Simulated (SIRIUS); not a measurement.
## RuN: single point with PBE

The system is RuN.

```
CELL_PARAMETERS angstrom
0.00000 2.44744 2.44744
2.44744 0.00000 2.44744
2.44744 2.44744 0.00000
ATOMIC_POSITIONS crystal
Ru 0.00000 0.00000 0.00000
N 0.25000 0.25000 0.25000
```

The cell comes from a database or a generator and needn't be the stable form of this composition.

| Quantity | Value |
| --- | --- |
| Program | SIRIUS 7.10.0 |
| Task | single point |
| Functional | PBE |
| Potentials or basis | PseudoDojo 0.4.1 PBE standard (scalar relativistic) |
| Cutoff | 1152 eV |
| Density cutoff | 4606 eV |
| k mesh | 9 × 9 × 9 |
| Occupations | fermi-dirac, width 0.05 eV |
| Spin | no spin polarisation |

```yaml
Pressure: -34.2 GPa
Band_gap_on_the_k_mesh: none (metal or under the smearing width)
```

Wall time 50 s on 1 thread of Arm Neoverse V1, on a shared host, peak memory 0.33 GiB.

Caveat: the pressure on the cell as given is tens of GPa.
